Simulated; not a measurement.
Computed with DFT PBE, scalar-relativistic, plane waves, PAW. Settings: cutoff 420 eV, Γ-centred meshes spaced at most about 0.3 Å⁻¹ (2π included), Gaussian smearing. No spin polarisation.

Temperature and zero-point effects are left out.

Compare these two cells of SnBi₂O₅, each relaxed at this level.

A.

```
CELL_PARAMETERS angstrom
8.31974 -2.86453 0.00000
8.31974 2.86453 0.00000
0.00000 0.00000 5.61477
ATOMIC_POSITIONS crystal
Sn 0.79865 0.20135 0.74420
Sn 0.20135 0.79865 0.24420
Bi 0.53307 0.11982 0.28705
Bi 0.11982 0.53307 0.78705
Bi 0.46692 0.88018 0.78705
Bi 0.88018 0.46692 0.28705
O 0.88301 0.11699 0.09076
O 0.54655 0.25026 0.66041
O 0.74974 0.45345 0.66041
O 0.11699 0.88301 0.59076
O 0.25026 0.54655 0.16041
O 0.45345 0.74974 0.16041
O 0.72748 0.77082 0.50007
O 0.77082 0.72748 0.00007
O 0.22918 0.27252 0.50007
O 0.27252 0.22918 0.00007
```

B.

```
CELL_PARAMETERS angstrom
-1.89350 1.89350 8.55311
1.89350 -1.89350 8.55311
1.89350 1.89350 -8.55311
ATOMIC_POSITIONS crystal
Sn 0.00000 0.00000 0.00000
Bi 0.34343 0.34343 0.00000
Bi 0.65657 0.65657 0.00000
O 0.25000 0.75000 0.50000
O 0.91078 0.41078 0.50000
O 0.43792 0.93792 0.50000
O 0.58922 0.08922 0.50000
O 0.06208 0.56208 0.50000
```

**Question.** Which is lower in energy, and by how much?

**Answer.** A is lower, by 115 meV/atom. A has space group Cmc2_1 (No. 36), 16.7 Å³/atom and a gap of 1.70 eV on its mesh; B has space group I-4m2 (No. 119), 15.3 Å³/atom and a gap of 0.80 eV. Counting O atoms around Bi and Sn (those within 1.25 times the shortest such distance or 1.15 times the sum of covalent radii, 1.27 where that leaves under three; a plus sign parts nearer from farther groups), A has Sn 4, Bi 5 and B has Sn 4+4, Bi 2+4. The lower one is the more open, so pressure narrows the difference. In A, Sn has 4 O at 1.96–2.02 Å; around Bi lie 5 O at 2.17–2.46 Å and 1 O at 2.74 Å; O on a site of symmetry m has 2 Sn at 2.00–2.02 Å; 2 more sites not described. In B, Sn has 4 O at 2.17 Å and 4 O at 2.43 Å; Bi has 2 O at 2.22 Å and 4 O at 2.48–2.49 Å; O on a site of symmetry -4m2 is surrounded by 4 Bi at 2.48 Å; 2 more sites not described. Both come from invented guesses. The lowest form computed isn't among them: it has space group Cmcm (No. 63), 17.4 Å³/atom and lies 9 meV/atom below the best shown.

These runs have no spin–orbit coupling, which can matter for Bi. Kohn–Sham gaps at this level usually fall short of measured ones. The missing spin–orbit coupling can work the other way here. Cells relaxed within their symmetry can be saddle points. Some types were kept out of the candidates beforehand, so the set may lack a known form.
